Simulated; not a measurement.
Theory: DFT PBE, scalar-relativistic, plane waves, PAW. Settings: cutoff 420 eV, Γ-centred meshes spaced at most about 0.3 Å⁻¹, and about 0.25 Å⁻¹ or finer for metals (2π included), Gaussian smearing. No spin polarisation.

These are static total energies at zero pressure.

Two forms of TaAl₂N₃ were relaxed alike.

A.

```yaml
crystal:
  lattice:
    - [-1.48855, 1.48855, 6.45921]
    - [1.48855, -1.48855, 6.45921]
    - [1.48855, 1.48855, -6.45921]
  atoms:
    - { symbol: Ta, position: [0.00000, 0.00000, 0.00000] }
    - { symbol: Al, position: [0.67136, 0.67136, 0.00000] }
    - { symbol: Al, position: [0.32864, 0.32864, 0.00000] }
    - { symbol: N, position: [0.17402, 0.17402, 0.00000] }
    - { symbol: N, position: [0.82598, 0.82598, 0.00000] }
    - { symbol: N, position: [0.50000, 0.50000, 0.00000] }
```

B.

```yaml
crystal:
  lattice:
    - [2.88594, 0.00000, 0.00000]
    - [-1.44297, 2.49930, 0.00000]
    - [0.00000, 0.00000, 15.66094]
  atoms:
    - { symbol: Ta, position: [0.00000, 0.00000, 0.40566] }
    - { symbol: Ta, position: [0.00000, 0.00000, 0.59434] }
    - { symbol: Al, position: [0.00000, 0.00000, 0.76595] }
    - { symbol: Al, position: [0.00000, 0.00000, 0.07800] }
    - { symbol: Al, position: [0.00000, 0.00000, 0.92200] }
    - { symbol: Al, position: [0.00000, 0.00000, 0.23405] }
    - { symbol: N, position: [0.33333, 0.66667, 0.84413] }
    - { symbol: N, position: [0.33333, 0.66667, 0.15587] }
    - { symbol: N, position: [0.33333, 0.66667, 0.50000] }
    - { symbol: N, position: [0.66667, 0.33333, 0.00000] }
    - { symbol: N, position: [0.66667, 0.33333, 0.30901] }
    - { symbol: N, position: [0.66667, 0.33333, 0.69099] }
```

Question: Which would you expect to be lower, and how large is the difference?

Answer: B is lower, by 119 meV/atom. A has Ta and Al ordered on rock salt sites, space group I4/mmm (No. 139), 9.5 Å³/atom and no gap on its mesh; B has space group P-6m2 (No. 187), 9.4 Å³/atom and no gap. In A, around Ta lie 4 N at 2.11 Å, 2 N at 2.25 Å, 4 Ta at 2.98 Å and 8 Al at 3.05 Å; Al is surrounded by 6 N at 2.00–2.21 Å, 8 Al at 2.93–2.98 Å and 4 Ta at 3.05 Å; N on a site of symmetry 4mm has 5 Al at 2.00–2.11 Å and 1 Ta at 2.25 Å; 1 more site not described. In B, Ta is surrounded by 6 N at 2.23–2.25 Å, 1 Al at 2.69 Å and 7 Ta at 2.89–2.95 Å; Al on its first site is surrounded by 6 N at 2.04–2.07 Å, 1 Al at 2.44 Å and 1 Ta at 2.69 Å; N on a site of symmetry 3m is surrounded by 6 Al at 2.06–2.07 Å; 4 more sites not described. Both come from invented guesses. The lowest form computed isn't among them: it has space group R3m (No. 160), 9.3 Å³/atom and lies 168 meV/atom below the best shown.

These runs have no spin–orbit coupling, which can matter for Ta. Cells relaxed within their symmetry can be saddle points. Some types were kept out of the candidates beforehand, so the set may lack a known form.
